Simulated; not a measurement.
## Energy ranking of LiAl3O structures

The calculation used DFT PBE, scalar-relativistic, plane waves, PAW. All cells share a 420 eV cutoff and Γ-centred k meshes spaced at most about 0.3 Å⁻¹ (about 0.25 or finer for metals, 2π included). No spin polarisation.

Formation energies are uncorrected and refer to the elements' standard structures at the same level (O₂ as a molecule).

Temperature and zero-point effects are left out. The comparison covers the computed candidates alone.

Invented guesses were relaxed alike, and ends that match in structure were merged. ΔE counts from the first row. Coordination counts Al or Li atoms around O (for each partner element, those within 1.25 times its shortest distance or 1.15 times the sum of covalent radii, where it is the nearest in units of that sum or under 1.3). The ends were matched against large subsets of the Crystallography Open Database and the Materials Project, so a missing match doesn't prove that a structure is unreported.

```
#                         reached from  type and space group  atoms  Å³/atom  coordination  ΔE (meV/atom)  gap on mesh (eV)  in databases
1  a cell proposed by chemical analogy       P-3m1 (No. 164)     10     13.3           O 6              0              0.00      no match
2  a cell proposed by chemical analogy        P3m1 (No. 156)      5     13.4           O 6            159              0.00      no match
3                          random cell         C2/m (No. 12)      5     14.3           O 4            330              0.00      no match
```

The lowest: Space group P-3m1 (No. 164), trigonal, a = 2.850 Å, c = 18.913 Å. Li has 3 O at 2.14 Å, 6 Li at 2.85 Å and 6 Al at 2.90–2.91 Å; around Al on a site of symmetry -3m lie 6 O at 1.94 Å; around Al on a site of symmetry 3m lie 9 Al at 2.84–2.85 Å and 3 Li at 2.91 Å; around Al on a second site of symmetry 3m lie 12 Al at 2.84–2.87 Å; O has 3 Al at 1.94 Å and 3 Li at 2.14 Å; 1 more site not described. Its energy over the elements is −1.05 eV/atom. A negative formation energy is needed for stability but isn't enough: competing phases decide. An observed structure of this formula, if there is one, may be missing.

```cif
data_structure
_symmetry_space_group_name_H-M 'P-3m1'
_symmetry_Int_Tables_number 164
_cell_length_a 2.8503
_cell_length_b 2.8503
_cell_length_c 18.9127
_cell_angle_alpha 90.000
_cell_angle_beta 90.000
_cell_angle_gamma 120.000
_cell_volume 133.07
loop_
_atom_site_label
_atom_site_type_symbol
_atom_site_symmetry_multiplicity
_atom_site_Wyckoff_symbol
_atom_site_fract_x
_atom_site_fract_y
_atom_site_fract_z
_atom_site_occupancy
Li1 Li 2 d 0.66667 0.33333 0.12635 1
Al1 Al 1 a 0.00000 0.00000 0.00000 1
Al2 Al 2 c 0.00000 0.00000 0.74697 1
Al3 Al 2 d 0.66667 0.33333 0.62460 1
Al4 Al 1 b 0.00000 0.00000 0.50000 1
O1 O 2 d 0.33333 0.66667 0.05408 1
```

The second: Space group P3m1 (No. 156), trigonal, a = 2.894 Å, c = 9.268 Å. Li has 3 O at 2.12 Å, 6 Li at 2.89 Å and 6 Al at 2.91–2.92 Å; Al on its first site has 3 O at 1.99 Å and 9 Al at 2.79–2.89 Å; around Al on its second site lie 9 Al at 2.81–2.89 Å and 3 Li at 2.91 Å; O has 3 Al at 1.99 Å, 3 Li at 2.12 Å, 6 O at 2.89 Å, 1 Al at 3.32 Å and 3 Al at 3.51 Å; 1 more site not described. Counting Al or Li atoms around O, the first and the second both have O 6. Cells relaxed within their symmetry can be saddle points. Some candidate types were left out of the draw beforehand, so a known form may be missing.
